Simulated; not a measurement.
Two free-standing sheets computed with a plane-wave code: OsBr2 (1T monolayer, relaxed with r2SCAN, a = 3.794 Å); WSi2As4 (MoSi2N4-type monolayer, relaxed with r2SCAN, a = 3.604 Å). These are one-electron levels of isolated sheets against the vacuum level; interface dipoles and quasiparticle corrections are left out. No spin polarisation and no zero-point or thermal terms; whether a cell exists isn't addressed.

```csv
level,OsBr2 valence top (eV),OsBr2 conduction bottom (eV),WSi2As4 valence top (eV),WSi2As4 conduction bottom (eV)
r2SCAN,-4.63,-2.98,-4.83,-4.28
HSE06,-5.28,-2.62,-4.92,-4.19
```

**Work out the band offsets of the pair with HSE06.** Valence offset: -4.92 − (-5.28) = 0.36 eV, with WSi2As4 on top. Conduction offset: |-2.62 − (-4.19)| = 1.57 eV, with WSi2As4 lower.

**Which type of alignment is that, and where do carriers collect?** Type I: both edges of WSi2As4 lie inside the gap of OsBr2, so electrons and holes collect in WSi2As4. The levels disagree: r2SCAN type II, HSE06 type I.

**What is the lattice mismatch?** (3.604 − 3.794)/3.794 = -5.0 %, so a stack forms a moiré pattern or strains both layers.

**Do the edges of OsBr2 straddle the water redox levels at pH 0, −4.44 and −5.67 eV?** The conduction bottom, -2.62 eV, lies 1.82 eV above H⁺/H₂, and the valence top, -5.28 eV, 0.39 eV above O₂/H₂O: no.

No spin-orbit coupling is included; it can move band edges with weight on the heavy atoms by tenths of an eV.

Where an edge lies off the special points, it is a point of the mesh or the k point where a search put PBE's edge or least direct gap, reused for the other functionals, whose own edges may lie a little apart.

The meshes of the hybrids are coarse, so their gaps aren't converged to the digits shown.

Time and hardware: 10 timed runs behind this (inputs of 3 to 7 atoms) needed 6.3 s to 14 min of wall time each (median 31 s), on 2 to 4 threads of AMD EPYC 7R13 (Zen 3) or Arm Neoverse V1, plus one NVIDIA H100 GPU for 3 of the runs. Of these: PBE band structure (2 runs), 6.3 to 26 s each on 2 to 4 threads; HSE06 single point (2 runs), 38 s to 14 min each on 2 to 4 threads, plus one NVIDIA H100 GPU for one of the runs. This isn't a like-for-like benchmark. The hosts were shared, and the program was a development build.
